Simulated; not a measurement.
What DFT gives for LuSiPt

```
Si Lu Pt
1.0
     6.75001    0.00000    0.00000
     0.00000    4.00218    0.00000
     0.00000    0.00000    7.73638
Si Lu Pt
4 4 4
Cartesian
  5.1118 1.0005 4.8143
  5.0132 3.0016 0.9462
  1.7368 1.0005 6.7902
  1.6382 3.0016 2.9220
  0.1735 1.0005 1.3763
  3.2015 3.0016 5.2445
  3.5485 1.0005 2.4919
  6.5765 3.0016 6.3601
  0.9774 1.0005 4.3564
  2.3976 3.0016 0.4882
  4.3524 1.0005 7.2482
  5.7726 3.0016 3.3800
```

Level: PBE, no spin polarisation; 420 eV; 4×6×4 Γ-centred mesh; cold occupations (width 0.0206 eV); the program, fixed geometry.

Problem. How is the charge shared?

Solution. Bader charges in e: Lu +1.55, Si -0.23, Pt -1.33. In the mean Lu gives up most and Pt takes most.

Problem. What is the formation energy?

Solution. -1.08 eV an atom against the elements' usual phases (free molecules for gases, crystals otherwise, with no correction for O₂ or N₂), so it is bound against them; other compounds may still compete. Relaxing would lower it.

Problem. What happens at the Fermi level?

Solution. It is a metal, with about 8.2 states/eV a cell as the mean within 0.25 eV of the Fermi level, mostly Lu d (40 %), Si p (27 %) and Pt d (25 %).

Problem. Is the cell too large or too small?

Solution. The pressure is 1.6 GPa (compression positive), so with the atoms held at these fractions the cell would first expand; the forces are large, so a full relaxation may end otherwise. The principal stresses 0.2, 1.3, 3.4 GPa differ, so its shape would change too.

Problem. Which atom feels the largest force, and which way?

Solution. The largest is on Si1 (and as large on other atoms): 1.12 eV/Å, components (1.11, 0.00, -0.16). It makes 70° with the line to a nearest neighbour, Pt12 at 2.55 Å.

Origin: a known structure type with other elements, at an estimated volume, so it need not be a known compound.

Run time: the run behind this (12 atoms in its input) took 3.4 min of wall time on one thread (processor not recorded). The program was a development build.
